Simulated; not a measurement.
Method: DFT PBE, scalar-relativistic, plane waves, PAW. All cells share a 420 eV cutoff and Γ-centred k meshes spaced at most about 0.3 Å⁻¹ (about 0.25 or finer for metals, 2π included). No spin polarisation.

These are static total energies at zero pressure.

Compare these two cells of Hf2Ti2Ge3, each relaxed at this level.

A.

Space group I4/mmm (No. 139). a = 3.481 Å, b = 3.481 Å, c = 20.375 Å, α = 90.00°, β = 90.00°, γ = 90.00°
| atom | site | symmetry | x | y | z |
| --- | --- | --- | --- | --- | --- |
| Hf | 4e | 4mm | 0.5000 | 0.5000 | 0.0713 |
| Ti | 4e | 4mm | 0.0000 | 0.0000 | 0.2888 |
| Ge | 4e | 4mm | 0.5000 | 0.5000 | 0.3444 |
| Ge | 2a | 4/mmm | 0.0000 | 0.0000 | 0.0000 |

B.

Space group R-3m:H (No. 166). a = 3.798 Å, b = 3.798 Å, c = 32.804 Å, α = 90.00°, β = 90.00°, γ = 120.00°
| atom | site | symmetry | x | y | z |
| --- | --- | --- | --- | --- | --- |
| Hf | 6c | 3m | 0.0000 | 0.0000 | 0.2865 |
| Ti | 6c | 3m | 0.0000 | 0.0000 | 0.1362 |
| Ge | 3a | -3m | 0.0000 | 0.0000 | 0.0000 |
| Ge | 6c | 3m | 0.3333 | 0.6667 | 0.0972 |

**Question.** Which is lower in energy, and by how much?

**Answer.** A is lower, by 112 meV/atom. A has space group I4/mmm (No. 139), 17.6 Å³/atom and no gap on its mesh; B has space group R-3m (No. 166), 19.5 Å³/atom and no gap. Counting Ge atoms around Hf and Ti (those within 1.25 times the shortest such distance or 1.15 times the sum of covalent radii, 1.27 where that leaves under three), A has Hf 8, Ti 5 and B has Hf 6, Ti 3. The denser one is the lower, and pressure would at first widen the difference. In A, Hf is surrounded by 1 Ti at 2.85 Å, 8 Ge at 2.86–3.00 Å, 1 Hf at 2.91 Å and 4 Hf at 3.48 Å; around Ti lie 5 Ge at 2.71–2.72 Å, 1 Hf at 2.85 Å, 4 Ti at 2.93 Å and 4 Ti at 3.48 Å; Ge on a site of symmetry 4mm has 5 Ti at 2.71–2.72 Å, 4 Hf at 3.00 Å, 1 Ge at 3.17 Å and 4 Ge at 3.48 Å; 1 more site not described. In B, around Hf lie 6 Ge at 2.68–2.75 Å and 3 Ti at 3.66 Å; Ti has 3 Ge at 2.54 Å, 3 Ti at 2.97 Å and 3 Hf at 3.66 Å; Ge on a site of symmetry -3m has 6 Hf at 2.68 Å; 1 more site not described. Both come from invented guesses.

Spin–orbit coupling, which can matter for Hf, is left out. Cells relaxed within their symmetry can be saddle points.
